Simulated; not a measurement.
Migration: Li started in the widest void in zincblende InP, 65 atoms, charge +1

The calculation used an electronic-structure code, DFT, PBEsol, PAW, plane waves.

Command:

```sh
dft run in.yaml --threads 8 --pin off --max-ram 118750MiB --runs-dir r --events-out ev --progress --plain --backend cuda --devices 0, --max-vram 170GiB
```

The input less its lattice and atoms:

```yaml
crystal:
  symmetry: { detect: false }
kpoints:
  mp_grid: { grid: [1, 1, 1], shift: [0.25, 0.25, 0.25] }
hamiltonian:
  xc: pbesol
total_charge: 1
scf:
  occupations: { method: fermi_dirac, width: 0.01 }
neb:
  images: 5
  f_tol: 0.06
  max_iterations: 90
  relax_end_points: true
```

First end, relaxed:

```
In P Li
1.0
    11.75602    0.00000    0.00000
     0.00000   11.75602    0.00000
     0.00000    0.00000   11.75602
In P Li
32 32 1
Direct
  0.00010 0.00014 0.00048
  0.99803 0.99808 0.49842
  0.99805 0.49810 0.99842
  0.00112 0.49986 0.50019
  0.49806 0.99811 0.99841
  0.49985 0.00112 0.50019
  0.49985 0.49988 0.00144
  0.50904 0.50906 0.50933
  0.25004 0.25008 0.00145
  0.24148 0.24147 0.50883
  0.25111 0.75159 0.99850
  0.25009 0.74865 0.50014
  0.75155 0.25116 0.99848
  0.74863 0.25014 0.50014
  0.74974 0.74979 0.00058
  0.75198 0.75201 0.49880
  0.25005 0.00113 0.25042
  0.25111 0.99814 0.75193
  0.24153 0.50846 0.24185
  0.25011 0.49980 0.74898
  0.75155 0.99817 0.25146
  0.74973 0.00027 0.75010
  0.74864 0.49982 0.25045
  0.75196 0.49849 0.75231
  0.00111 0.25011 0.25042
  0.99811 0.25116 0.75192
  0.99814 0.75158 0.25147
  0.00022 0.74978 0.75011
  0.50841 0.24156 0.24184
  0.49976 0.25014 0.74896
  0.49978 0.74866 0.25045
  0.49844 0.75201 0.75232
  0.12476 0.12480 0.12514
  0.11935 0.11939 0.62991
  0.11939 0.62955 0.11975
  0.12479 0.62478 0.62512
  0.62951 0.11944 0.11975
  0.62474 0.12483 0.62510
  0.62474 0.62478 0.12514
  0.63066 0.63071 0.63101
  0.37478 0.37482 0.12887
  0.37481 0.37485 0.62100
  0.37463 0.87462 0.12622
  0.37472 0.87477 0.62400
  0.87457 0.37465 0.12622
  0.87473 0.37475 0.62400
  0.87475 0.87479 0.12463
  0.87493 0.87497 0.62573
  0.37479 0.12857 0.37515
  0.37462 0.12590 0.87492
  0.37481 0.62072 0.37517
  0.37471 0.62368 0.87508
  0.87457 0.12589 0.37497
  0.87475 0.12429 0.87513
  0.87473 0.62367 0.37508
  0.87493 0.62540 0.87530
  0.12857 0.37481 0.37515
  0.12585 0.37466 0.87493
  0.12585 0.87461 0.37498
  0.12426 0.87479 0.87513
  0.62069 0.37484 0.37516
  0.62365 0.37475 0.87507
  0.62365 0.87476 0.37507
  0.62535 0.87497 0.87530
  0.37508 0.37513 0.37559
```

The last end differs by the jump below and was relaxed too.

Atom 65 (Li) jumps. The converged band:

| image | path length (Å) | energy (eV) | x of the mover (Å) | y (Å) | z (Å) |
| --- | --- | --- | --- | --- | --- |
| 0 | 0.00 | 0.000 | 4.409 | 4.410 | 4.415 |
| 1 | 0.55 | 0.069 | 4.136 | 4.691 | 4.694 |
| 2 | 1.09 | 0.149 | 3.828 | 5.000 | 5.003 |
| 3 | 1.50 | 0.080 | 3.598 | 5.230 | 5.234 |
| 4 | 1.90 | -0.110 | 3.371 | 5.460 | 5.463 |
| 5 | 2.30 | -0.332 | 3.149 | 5.687 | 5.691 |
| 6 | 2.71 | -0.435 | 2.954 | 5.894 | 5.897 |

Highest image (2):

```xyz
65
Lattice="11.7560 0.0000 0.0000 0.0000 11.7560 0.0000 0.0000 0.0000 11.7560" Properties=species:S:1:pos:R:3 pbc="T T T"
In   11.7473   11.7558    0.0036
In   11.7345   11.7234    5.8597
In   11.7346    5.8559   11.7272
In    0.0150    5.8712    5.8750
In    5.8742    0.0127    0.0165
In    5.8825   11.7424    5.8778
In    5.8825    5.8740   11.7462
In    6.0686    5.9709    5.9747
In    2.9397    2.9294   11.7445
In    2.8518    2.7562    5.9682
In    2.9518    8.8365   11.7289
In    2.9461    8.7996    5.8747
In    8.8003    2.9400    0.0164
In    8.8293    2.9306    5.8772
In    8.8157    8.8208    0.0055
In    8.8502    8.8399    5.8641
In    2.9397   11.7407    2.9332
In    2.9519   11.7251    8.8403
In    2.8519    5.9643    2.7601
In    2.9462    5.8709    8.8034
In    8.8003    0.0126    2.9438
In    8.8157    0.0017    8.8246
In    8.8293    5.8734    2.9344
In    8.8502    5.8602    8.8437
In    0.0175    2.9184    2.9222
In   11.7218    2.9492    8.8512
In   11.7218    8.8474    2.9530
In    0.0083    8.8090    8.8128
In    5.8577    2.9577    2.9614
In    5.8982    2.9173    8.8023
In    5.8982    8.7985    2.9211
In    5.8639    8.8530    8.8568
P     1.4814    1.4537    1.4575
P     1.3863    1.3915    7.4228
P     1.3863    7.4190    1.3953
P     1.4744    7.3379    7.3418
P     7.3190    1.4905    1.4944
P     7.3562    1.4544    7.3310
P     7.3562    7.3272    1.4582
P     7.4261    7.4322    7.4361
P     4.3925    4.4148    1.4592
P     4.4154    4.3929    7.3089
P     4.4129   10.2715    1.4720
P     4.4056   10.2758    7.3389
P    10.2942    4.3970    1.4713
P    10.2917    4.4049    7.3374
P    10.2640   10.3027    1.4716
P    10.2875   10.2849    7.3601
P     4.3925    1.4554    4.4186
P     4.4129    1.4682   10.2753
P     4.4154    7.3051    4.3967
P     4.4056    7.3351   10.2796
P    10.2942    1.4675    4.4008
P    10.2640    1.4678   10.3065
P    10.2917    7.3336    4.4088
P    10.2875    7.3563   10.2887
P     1.5033    4.3960    4.3998
P     1.4778    4.4039   10.2765
P     1.4778   10.2727    4.4077
P     1.4555   10.2834   10.2872
P     7.3546    4.4176    4.4214
P     7.3422    4.3991   10.2755
P     7.3422   10.2717    4.4030
P     7.3478   10.3043   10.3081
Li    3.8279    4.9996    5.0035
```

Task: What are the barriers forward and back?

Result: 0.149 eV forward and 0.584 eV back, at the single k point (¼, ¼, ¼) without its symmetry partners and without charge corrections. The two differ because the ends are different sites or relaxed into different distortions; from the lower end the barrier is the larger one. The one k point singles out an axis, so the ends can be distorted along it and jumps that symmetry makes equal can differ. The highest image climbed; that it is a first-order saddle isn't proved.

Time: 24 s of wall time on one NVIDIA GB200 with 8 processor threads, on a host shared with other runs; peak host memory 3 GiB.

The band joins two inequivalent tetrahedral interstices: Li leaves a cage of four In neighbours, crosses a ring of three In and three P, and settles among four P, 0.435 eV lower. The preference fits the polarity of InP. Li⁺ has an essentially empty valence shell and binds mainly electrostatically, so it gains from nearby anions and is repelled by the partly positive In. The relaxed starting cage shows the same effect, with its In atoms pushed outward and the next-shell P drawn in. The highest image lies nearer the In-surrounded end, as expected for a downhill jump.

The forward barrier of 0.149 eV therefore describes escape from a shallow metastable site, not the limit on transport. Long-range interstitial migration would alternate between the two cages, and leaving the P-surrounded one costs 0.584 eV, which is probably the better guide to the activation energy along this route. The band doesn't show whether Li remains interstitial in real material, where indium vacancies could trap it as a substitutional acceptor.
